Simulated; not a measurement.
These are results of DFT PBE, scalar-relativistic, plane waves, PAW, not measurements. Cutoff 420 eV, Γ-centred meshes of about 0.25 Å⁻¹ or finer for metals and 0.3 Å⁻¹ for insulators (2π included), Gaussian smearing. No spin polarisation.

All energies are static (0 K, no zero-point motion).

Two relaxed structures of KIr4:

A.

```cif
data_structure
_symmetry_space_group_name_H-M 'Immm'
_symmetry_Int_Tables_number 71
_cell_length_a 2.7123
_cell_length_b 8.0881
_cell_length_c 8.2868
_cell_angle_alpha 90.000
_cell_angle_beta 90.000
_cell_angle_gamma 90.000
_cell_volume 181.79
loop_
_atom_site_label
_atom_site_type_symbol
_atom_site_symmetry_multiplicity
_atom_site_Wyckoff_symbol
_atom_site_fract_x
_atom_site_fract_y
_atom_site_fract_z
_atom_site_occupancy
K1 K 2 a 0.00000 0.00000 0.00000 1
Ir1 Ir 8 l 0.00000 0.15497 0.65175 1
```

B.

```cif
data_structure
_symmetry_space_group_name_H-M 'Fmmm'
_symmetry_Int_Tables_number 69
_cell_length_a 5.5431
_cell_length_b 7.1608
_cell_length_c 9.8219
_cell_angle_alpha 90.000
_cell_angle_beta 90.000
_cell_angle_gamma 90.000
_cell_volume 389.86
loop_
_atom_site_label
_atom_site_type_symbol
_atom_site_symmetry_multiplicity
_atom_site_Wyckoff_symbol
_atom_site_fract_x
_atom_site_fract_y
_atom_site_fract_z
_atom_site_occupancy
K1 K 4 b 0.50000 0.00000 0.00000 1
Ir1 Ir 8 f 0.75000 0.25000 0.25000 1
Ir2 Ir 8 i 0.00000 0.00000 0.12606 1
```

Question: Which is lower in energy, and by how much?

Answer: A is lower, by 123 meV/atom. A has space group Immm (No. 71), 18.2 Å³/atom and no gap on its mesh; B has space group Fmmm (No. 69), 19.5 Å³/atom and no gap. Counting all near atoms (those within 1.25 times the shortest distance at each site; a plus sign parts nearer from farther groups; a slash parts the counts of unlike sites), A has K 2+12, Ir 6 and B has K 4+14, Ir 6/5+2. The denser one is the lower, and pressure would at first widen the difference. Even the lower one lies +0.42 eV/atom against the reference forms of the elements (uncorrected), so neither is stable at this level. Both come from trial cells of a structure search.

Spin–orbit coupling, which can matter for Ir, is left out. Trial moments fell under 0.15 μB along the way in Immm and Fmmm; another start might hold them. With atoms moved at random, A came back. B had no clear such test and can be a saddle point.

Wall time of the runs, where recorded: PBE single point (2 runs, 5 atoms), 20 to 39 s each on one thread; PBE cell relaxation (2 runs, 5 atoms), 76 s to 4.2 min each on one thread; PBE phonon run, 13 min on 3 threads. They ran on Arm Neoverse V1. Launch command of the longest: `dft run input.yaml --threads 3 --pin off --max-ram 7680MiB --backend cpu --events-out ev --progress --plain --runs-dir out`. The times give a sense of scale, and aren't a controlled comparison. The hosts were shared with other jobs. The program was a development build.
